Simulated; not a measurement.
All numbers below come from an electronic-structure code, DFT PBE, scalar-relativistic, plane waves, PAW. All cells share a 420 eV cutoff and Γ-centred k meshes spaced at most about 0.3 Å⁻¹ (about 0.25 or finer for metals, 2π included). No spin polarisation.

These are static total energies at zero pressure.

Two forms of Nb₂Sn₂S were relaxed alike.

A.

```cif
data_structure
_symmetry_space_group_name_H-M 'P4/mmm'
_symmetry_Int_Tables_number 123
_cell_length_a 3.7025
_cell_length_b 3.7025
_cell_length_c 8.1356
_cell_angle_alpha 90.000
_cell_angle_beta 90.000
_cell_angle_gamma 90.000
_cell_volume 111.53
loop_
_atom_site_label
_atom_site_type_symbol
_atom_site_symmetry_multiplicity
_atom_site_Wyckoff_symbol
_atom_site_fract_x
_atom_site_fract_y
_atom_site_fract_z
_atom_site_occupancy
Nb1 Nb 2 e 0.00000 0.50000 0.50000 1
Sn1 Sn 2 h 0.50000 0.50000 0.19874 1
S1 S 1 a 0.00000 0.00000 0.00000 1
```

B.

```cif
data_structure
_symmetry_space_group_name_H-M 'I4/mmm'
_symmetry_Int_Tables_number 139
_cell_length_a 3.9337
_cell_length_b 3.9337
_cell_length_c 13.9185
_cell_angle_alpha 90.000
_cell_angle_beta 90.000
_cell_angle_gamma 90.000
_cell_volume 215.38
loop_
_atom_site_label
_atom_site_type_symbol
_atom_site_symmetry_multiplicity
_atom_site_Wyckoff_symbol
_atom_site_fract_x
_atom_site_fract_y
_atom_site_fract_z
_atom_site_occupancy
Nb1 Nb 4 e 0.00000 0.00000 0.40673 1
Sn1 Sn 4 d 0.00000 0.50000 0.25000 1
S1 S 2 a 0.00000 0.00000 0.00000 1
```

**Question.** Which would you expect to be lower, and how large is the difference?

**Answer.** B is lower, by 61 meV/atom. A has space group P4/mmm (No. 123), 22.3 Å³/atom and no gap on its mesh; B has space group I4/mmm (No. 139), 21.5 Å³/atom and no gap. Counting Nb or Sn atoms around S (for each partner element, those within 1.25 times its shortest distance or 1.15 times the sum of covalent radii, where it is the nearest in units of that sum or under 1.3; the shortest distance is added where it exceeds 1.18 times the sum of covalent radii), A has S 8 from 3.1 Å and B has S 8. The denser one is the lower, and pressure would at first widen the difference. Even the lower one lies +0.38 eV/atom against the reference forms of the elements (uncorrected), so neither is stable at this level. Both come from invented guesses. The lowest form computed isn't among them: it has space group P-3m1 (No. 164), 21.1 Å³/atom and lies 0.63 eV/atom below the best shown.

Cells relaxed within their symmetry can be saddle points. Some candidate types were left out of the draw beforehand, so a known form may be missing.
